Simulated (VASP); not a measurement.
Here is a VASP 6.6.1 calculation.

Contents of INCAR:

```
SYSTEM = MoAs2
PREC = Accurate
ENCUT = 520
EDIFF = 1E-6
ISMEAR = 0
SIGMA = 0.02
LREAL = .FALSE.
LASPH = .TRUE.
NELM = 80
ALGO = Normal
ISIF = 2
LWAVE = .FALSE.
LCHARG = .FALSE.
GGA = PS
LOPTICS = .TRUE.
NBANDS = 60
NEDOS = 1000
CSHIFT = 0.1
```

Contents of KPOINTS:

```
regular mesh
0
G
  8 8 8
  0 0 0
```

File POSCAR:

```
MoAs2
1.0
    0.0000000000      3.0672300000      3.0672300000
    3.0672300000      0.0000000000      3.0672300000
    3.0672300000      3.0672300000      0.0000000000
Mo As
1 2
Direct
    0.0000000000      0.0000000000      0.0000000000
    0.2500000000      0.2500000000      0.2500000000
    0.7500000000      0.7500000000      0.7500000000
```

Potentials or basis: VASP PAW PBE potentials, release 64 (Mo_sv, As).

Run with:

```sh
$ cat potpaw_PBE.64/Mo_sv/POTCAR potpaw_PBE.64/As/POTCAR > POTCAR
$ mpirun -np 1 vasp_std > vasp.out
```

Problem. What does it give for the pressure?

Solution. -4.6 GPa.

Problem. What does it give for the band gap on the k mesh?

Solution. None (metal or under the smearing width).

Dielectric function (mean over the directions given):
| energy (eV) | real part | imaginary part |
| --- | --- | --- |
| 0.37 | 22.74 | 9.39 |
| 0.87 | 5.33 | 62.92 |
| 1.37 | -2.44 | 34.04 |
| 1.86 | 2.35 | 12.52 |
| 2.36 | 5.50 | 5.69 |
| 2.86 | 6.22 | 8.58 |
| 3.35 | 5.97 | 8.99 |
| 3.85 | 4.82 | 17.09 |
| 4.35 | 3.78 | 5.01 |
| 4.84 | 0.89 | 17.20 |
| 5.34 | -7.46 | 21.58 |
| 5.84 | -5.08 | 11.52 |
| 6.33 | -5.23 | 1.72 |
| 6.83 | -3.03 | 4.42 |
| 7.33 | -1.34 | 3.12 |
| 7.82 | -1.19 | 3.00 |
| 8.32 | -0.48 | 1.77 |
| 8.82 | 0.33 | 3.12 |
| 9.31 | 0.45 | 7.87 |
| 9.81 | -0.83 | 3.34 |
| 10.43 | -1.37 | 1.22 |
| 10.93 | -0.74 | 4.45 |
| 11.42 | -1.24 | 1.38 |
| 11.92 | -1.42 | 1.68 |
| 12.42 | -1.31 | 1.13 |
| 12.91 | -1.44 | 1.68 |
| 13.41 | -1.05 | 0.99 |
| 13.91 | -0.99 | 1.48 |
| 14.40 | -0.85 | 0.86 |
| 14.90 | -0.75 | 0.78 |
| 15.40 | -0.76 | 0.36 |
| 15.89 | -0.41 | 0.37 |
| 16.39 | -0.40 | 0.50 |
| 16.89 | -0.33 | 0.29 |
| 17.38 | -0.16 | 0.32 |
| 17.88 | -0.11 | 0.50 |
| 18.38 | -0.12 | 0.22 |
| 18.87 | 0.04 | 0.13 |
| 19.37 | 0.14 | 0.17 |
| 19.99 | 0.17 | 0.20 |

Caveat: spectra need much finer meshes, so this one isn't converged; independent-particle spectra lack excitons; the intraband (Drude) part of a metal's response may be missing; the PAW data sets were made with another functional, which shifts forces and pressure a little.

Cost: the VASP run behind this (3 atoms in its input) took 35 s of wall time on one MPI rank of Intel Xeon 6975P-C (Granite Rapids). The host was shared with other jobs.
